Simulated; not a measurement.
**Calculated with an electronic-structure code: HBr, settings compared**

Run with:

```bash
dft run input.yaml --threads 1 --pin off --max-ram 2560MiB --backend cpu --events-out ev --progress --plain --runs-dir out
```

input.yaml:

```yaml
crystal:
  lattice:
    - [-2.80105033, 0.02555263, 2.83383413]
    - [2.9916105, -0.08406727, 3.02439531]
    - [-0.10961888, 5.695235, -0.05851464]
  atoms:
    - { symbol: H, position: [0.980265, 0.983437, 0.026606] }
    - { symbol: H, position: [0.519983, 0.51775, 0.516382] }
    - { symbol: Br, position: [0.970067, 0.987511, 0.517062] }
    - { symbol: Br, position: [0.47745, 0.504403, 0.005697] }
kpoints:
  mp_grid: { grid: [5, 4, 3], shift: [0.0, 0.0, 0.0] }
magnetization:
  spin_polarized: false
scf:
  occupations: { method: methfessel_paxton, width: 0.0713 }
hamiltonian:
  pseudopotentials: { kind: paw }
  xc: r2scan
basis:
  ecutwfc: 500
output:
  forces: true
  stress: true
  eigenvalues: true
```

Origin of the cell: a known structure type with other elements, at an estimated volume, so it need not be a known compound.

Output of this run (shortened):

```
SCF iter   1: F=—  HF=-5612.407651 eV  Δρ=1.12e-2  dr2=2.07e-1  dr2_τ=7.18e-3
SCF iter   2: F=—  HF=-5612.433377 eV  S|Δr|=    0.00e0  Δρ=2.40e-3  dr2=6.88e-3  dr2_τ=1.97e-3
SCF iter   3: F=—  HF=-5612.436118 eV  S|Δr|=    0.00e0  Δρ=9.84e-4  dr2=1.47e-3  dr2_τ=2.04e-5
SCF iter   4: F=—  HF=-5612.435938 eV  S|Δr|=    0.00e0  Δρ=7.58e-4  dr2=1.68e-3  dr2_τ=3.74e-5
SCF iter   5: F=—  HF=-5612.435471 eV  S|Δr|=    0.00e0  Δρ=3.29e-4  dr2=2.68e-4  dr2_τ=1.26e-5
SCF iter   6: F=—  HF=-5612.435371 eV  S|Δr|=    0.00e0  Δρ=1.27e-4  dr2=2.62e-5  dr2_τ=5.05e-7
SCF iter   7: F=—  HF=-5612.435349 eV  S|Δr|=    0.00e0  Δρ=1.15e-4  dr2=1.86e-5  dr2_τ=4.47e-7
SCF iter   8: F=—  HF=-5612.435348 eV  S|Δr|=    0.00e0  Δρ=6.00e-5  dr2=5.74e-6  dr2_τ=6.05e-8
SCF iter   9: F=—  HF=-5612.435347 eV  S|Δr|=    0.00e0  Δρ=2.51e-5  dr2=1.15e-6  dr2_τ=1.05e-8
SCF iter  10: F=-5612.435347 eV  HF=-5612.435347 eV  S|Δr|=    0.00e0  Δρ=4.18e-6  dr2=2.84e-8  dr2_τ=2.32e-10
SCF 1 converged in 10 iterations: F = -5612.435347 eV  dr2 = 2.84e-8
SCF converged after 10 iterations
Stability not checked: this state was not tested for a lower state beside it, because cold or Methfessel-Paxton smearing, or corrected tetrahedra, fill the levels in a way that the test cannot read (fill_not_monotonic; […]
Free energy (F): -5612.435347 eV
Harris-Foulkes:  -5612.435347 eV  (|F-HF|=1.70e-8)
Internal energy: -5612.435418 eV  (E = F + TS)
E sigma→0 (E₀):  -5612.435365 eV
Entropy (-TS):   0.000071 eV (0.018 meV/atom)
Fermi energy:    -0.973995 eV
--- Per-component energies (eV) ---
  E_band       = -84.405935
  E_kinetic    = 276.642383
  E_local      = -489.936374  (includes V_loc(G=0)·N_el)
  E_nonlocal   = 140.413203
  E_hartree    = 119.177141
  E_xc         = -508.576819
  E_vxc        = -240.128301  (∫ρ·V_xc dr)
  E_paw        = -4541.306796  (= ΣΔE_a)
  E_vpaw       = -22.535720  (= ΣTr[D̂ρ^β])
  E_aug_tail   = -0.000421  (compensation charges beyond the density's cutoff)
  E_vtau       = 12.783370  (kinetic-family band-sum trace: ∫τ·v_τ [+ j·A + Jᵃ·Aᵃ] dr)
  E_ewald      = -608.531348
  E_core_change = -0.316387  (= ΣΔE_core)
  E_smearing   = 0.000071  (= −TS)
  Σ components = -5612.435347   (vs F -5612.435347, Δ=0.00e0)
--- Forces (eV/Å), atoms counted from 1 ---
  atom   1  H     -0.281329     0.215168    -0.178570
  atom   2  H     -0.099652     0.270311     0.709003
  atom   3  Br     0.116981    -0.293046    -0.681993
  atom   4  Br     0.264045    -0.192439     0.151531
  max |Σ_I F_I| component: 4.55e-5 eV/Å
--- Stress (GPa, compression-positive) ---
       -7.179870       0.469894      -0.856769
        0.469894      -8.922078       0.262857
       -0.856769       0.262857      -7.681944
  P = ⅓ Tr σ = -7.9280 GPa (-79.280 kbar)
```

The same input was run again with these changes:

1. `hamiltonian.dispersion` default → d3bjatm; `scf.lower_state_search` default → "off"
2. `hamiltonian.dispersion` default → d3bjatm; `scf.lower_state_search` default → light
3. `accuracy` default → low; `hamiltonian.xc` r2scan → b3lyp
4. `scf.occupations` { method: methfessel_paxton, width: 0.0713 } → { method: fixed }; `scf.max_iter` default → 60

```json
{"run": "base", "end": "converged", "SCF iterations": "10", "P (GPa)": "-7.93", "max force component (eV/Å)": "0.709", "moment (μB)": "–", "ΔE(σ→0) (meV/atom)": "0"}
{"run": "1", "end": "converged", "SCF iterations": "10", "P (GPa)": "-8.25", "max force component (eV/Å)": "0.709", "moment (μB)": "–", "ΔE(σ→0) (meV/atom)": "–"}
{"run": "2", "end": "converged", "SCF iterations": "10", "P (GPa)": "-8.25", "max force component (eV/Å)": "0.709", "moment (μB)": "–", "ΔE(σ→0) (meV/atom)": "–"}
{"run": "3", "end": "converged", "SCF iterations": "61", "P (GPa)": "-6.77", "max force component (eV/Å)": "0.801", "moment (μB)": "–", "ΔE(σ→0) (meV/atom)": "–"}
{"run": "4", "end": "converged", "SCF iterations": "9", "P (GPa)": "-7.87", "max force component (eV/Å)": "0.721", "moment (μB)": "–", "ΔE(σ→0) (meV/atom)": "0.55"}
```

Energies are compared only where functional, datasets, charge and starting cell are the same.

Not properties of the system: run 3 (too coarse or loose: `accuracy` = low).

Caveats of the base run: the k mesh is coarse if the cell is a metal.

Run 3: forces of this functional can be a tenth off on datasets made under PBE; the exchange threshold is loose for a stress.

Time of the base run: 7.6 s on 1 thread of Intel(R) Xeon(R) 6975P-C (Granite Rapids) (shared host), peak memory 0.54 GiB, from the program's own first density.
